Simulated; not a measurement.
The calculation used an electronic-structure code, DFT PBE, scalar-relativistic, plane waves, PAW. All cells share a 420 eV cutoff and Γ-centred k meshes spaced at most about 0.3 Å⁻¹ (about 0.25 or finer for metals, 2π included). Spin is collinear.

Temperature and zero-point effects are left out.

Problem. Which of these relaxed structures of Co₂Ru is the lowest in energy?
A. (opposed, unequal moments (Co +1.6, Co -1.2 μB)) Space group P-6m2 (No. 187), hexagonal, a = 2.612 Å, c = 12.163 Å. Around Co on a site of symmetry 3m lie 9 Co at 2.47–2.61 Å and 3 Ru at 2.56 Å; Co on a site of symmetry -6m2 has 12 Co at 2.47–2.61 Å; Ru is surrounded by 6 Co at 2.55–2.56 Å and 6 Ru at 2.61 Å; around Co on a second site of symmetry -6m2 lie 6 Ru at 2.55 Å and 6 Co at 2.61 Å.
B. (parallel moments up to 1.0 μB) Space group Fm-3m (No. 225), cubic, a = 5.542 Å. Co is surrounded by 4 Ru at 2.40 Å and 6 Co at 2.77 Å; Ru has 8 Co at 2.40 Å.
C. (parallel moments up to 1.6 μB) Space group P-3m1 (No. 164), trigonal, a = 2.620 Å, c = 12.169 Å. Ru has 3 Co at 2.58 Å and 9 Ru at 2.62–2.63 Å; Co on its first site has 3 Co at 2.47 Å, 3 Ru at 2.58 Å and 6 Co at 2.62 Å; Co on its second site has 12 Co at 2.47–2.62 Å.
D. (parallel moments up to 1.8 μB) Space group Fd-3m (No. 227), cubic, a = 6.618 Å. Co has 6 Co at 2.34 Å and 6 Ru at 2.74 Å; around Ru lie 12 Co at 2.74 Å and 4 Ru at 2.87 Å.

Solution. C. The next of these, A, lies 12 meV/atom higher. Forms: C P-3m1; A P-6m2; D cubic Laves (C15) type, Fd-3m; B fluorite type, Fm-3m. Counting all near atoms (those within 1.25 times the shortest distance at each site; a plus sign parts nearer from farther groups): C has Co 12, Ru 12; A has Co 12, Ru 12; D has Co 6+6, Ru 16; B has Co 4+6, Ru 8. All come from invented guesses. Even the lowest of the cells shown lies +0.10 eV/atom against the elements.

For metals, differences of a few meV/atom aren't resolved. Another magnetic order may lie lower. Cells relaxed within their symmetry can be saddle points. Some candidate types were left out of the draw beforehand, so a known form may be missing.
